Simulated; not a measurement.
Computed with an electronic-structure code, DFT PBE, scalar-relativistic, plane waves, PAW. All cells share a 420 eV cutoff and Γ-centred k meshes spaced about 0.3 Å⁻¹ or finer (0.25 for metals, 2π included). No spin polarisation.

These are static total energies at zero pressure.

Two forms of Zn7O were relaxed alike.

A.

```xyz
8
Lattice="4.5540 0.0000 0.0000 -2.2770 3.9439 0.0000 0.0000 0.0000 7.4912" Properties=species:S:1:pos:R:3 pbc="T T T"
Zn    2.9984    0.0000    1.5702
Zn   -1.4992    2.5967    1.5702
Zn    0.7778    1.3472    1.5702
Zn    2.9984    0.0000    5.9210
Zn   -1.4992    2.5967    5.9210
Zn    0.7778    1.3472    5.9210
Zn    0.0000    0.0000    3.7456
O     0.0000    0.0000    0.0000
```

B.

```xyz
8
Lattice="4.5619 0.0000 0.0000 -2.2810 3.9508 0.0000 0.0000 0.0000 7.4588" Properties=species:S:1:pos:R:3 pbc="T T T"
Zn    3.0022    0.0000    2.1639
Zn   -1.5011    2.6000    2.1639
Zn    0.7799    1.3508    2.1639
Zn   -0.7799    1.3508    5.2949
Zn    1.5598    0.0000    5.2949
Zn    1.5011    2.6000    5.2949
Zn    0.0000    0.0000    0.0000
O     0.0000    0.0000    3.7294
```

Problem. Which form is favoured at zero pressure, and by what margin per atom?

Solution. They are level within the accuracy (1 meV/atom apart, with A the lower in these runs). A has space group P-62m (No. 189), 16.8 Å³/atom and no gap on its mesh; B has space group P-31m (No. 162), 16.8 Å³/atom and no gap. In A, Zn on a site of symmetry m is surrounded by 1 O at 2.21 Å and 7 Zn at 2.60–2.69 Å; around Zn on a site of symmetry -62m lie 6 Zn at 2.67 Å; O is surrounded by 6 Zn at 2.21 Å. In B, Zn on a site of symmetry m has 1 O at 2.21 Å and 7 Zn at 2.60–2.70 Å; Zn on a site of symmetry -3m has 6 Zn at 2.67 Å; O is surrounded by 6 Zn at 2.21 Å. Both come from trial cells of a structure search, whose lowest cell (P3m1, 14.9 Å³/atom) lies 146 meV/atom below the lower of the two.

For metals, differences of a few meV/atom aren't resolved. Trial moments fell under 0.15 μB along the way in P-62m and P-31m; another start might hold them. Cells relaxed within their symmetry can be saddle points. Some types were kept out of the candidates beforehand, so the set may lack a known form.

Wall-clock times with 8 atoms in the input, where recorded: PBE single point (4 runs), 52 to 78 s each; PBE cell relaxation (3 runs), 4.2 to 8.2 min each. They ran on one thread of AMD EPYC (Zen 3). Launch command: `dft run input.yaml --threads 1 --pin off --max-ram 2560MiB --backend cpu --events-out ev --progress --plain --runs-dir out`. The times give a sense of scale, and aren't a controlled comparison. The hosts were shared, so the times are rough. The program was a development build.
